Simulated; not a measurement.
# What DFT gives for CsLuS$_{2}$

```yaml
crystal:
  lattice:
    - [4.13066, 0.00000, 0.00000]
    - [-2.06533, 3.57726, 0.00000]
    - [-2.06533, 1.19242, 7.62569]
  atoms:
    - { symbol: Lu, position: [0.50000, 0.50000, 0.50000] }
    - { symbol: Cs, position: [0.00000, 0.00000, 0.00000] }
    - { symbol: S, position: [0.23369, 0.76631, 0.70107] }
    - { symbol: S, position: [0.76631, 0.23369, 0.29893] }
```

Single point with PBE, no spin polarisation. Cutoff 420 eV, PAW datasets, 7×7×7 Γ-centred k mesh, fermi-dirac filling (width 0.0352 eV).

(1) Which element gives electrons and which takes them?

(2) What is the band gap?

(3) What do density and ELF say about some of the short contacts?

(4) Is it stable against the elements?

(5) Which atom feels the largest force, and which way?

(6) What does the stress say?

(7) What is the character of the valence top and the conduction bottom?

Origin: a known structure type with other elements, at an estimated volume, so it need not be a known compound.

## Answers

(1) Bader charges in e: Cs +0.75, Lu +1.95, S -1.35. In the mean Lu gives up most and S takes most.

(2) The gap is 2.10 eV, indirect (the least direct gap found is 2.64 eV).

(3) Lu–S at 2.84 Å: least valence density 0.25 e/Å³ and ELF 0.22 there. Cs–S at 3.30 Å: least valence density 0.12 e/Å³ and ELF 0.10 there, a closed-shell (ionic or weak) contact. Both are smooth PAW fields, read partly inside the augmentation spheres.

(4) -1.72 eV an atom against the elements' usual phases (free molecules for gases, crystals otherwise, with no correction for O₂ or N₂), so it is bound against them; other compounds may still compete. Relaxing would lower it.

(5) The largest is on S3 (and as large on other atoms): 1.38 eV/Å, components (0.00, 0.00, -1.38). It makes 57° with the line to a nearest neighbour, Lu1 at 2.84 Å.

(6) The pressure is -1.2 GPa (compression positive), so with the atoms held at these fractions the cell would first shrink; the forces are large, so a full relaxation may end otherwise. The principal stresses -2.4, -2.4, 1.4 GPa differ, so its shape would change too.

(7) Within 0.7 eV of the edges, the states project mainly on S p (90 %) below the gap and on Lu d (71 %) above it.

Cost: the run behind this (4 atoms in its input) needed 29 s of wall time on one thread (processor not recorded). The program was a development build.
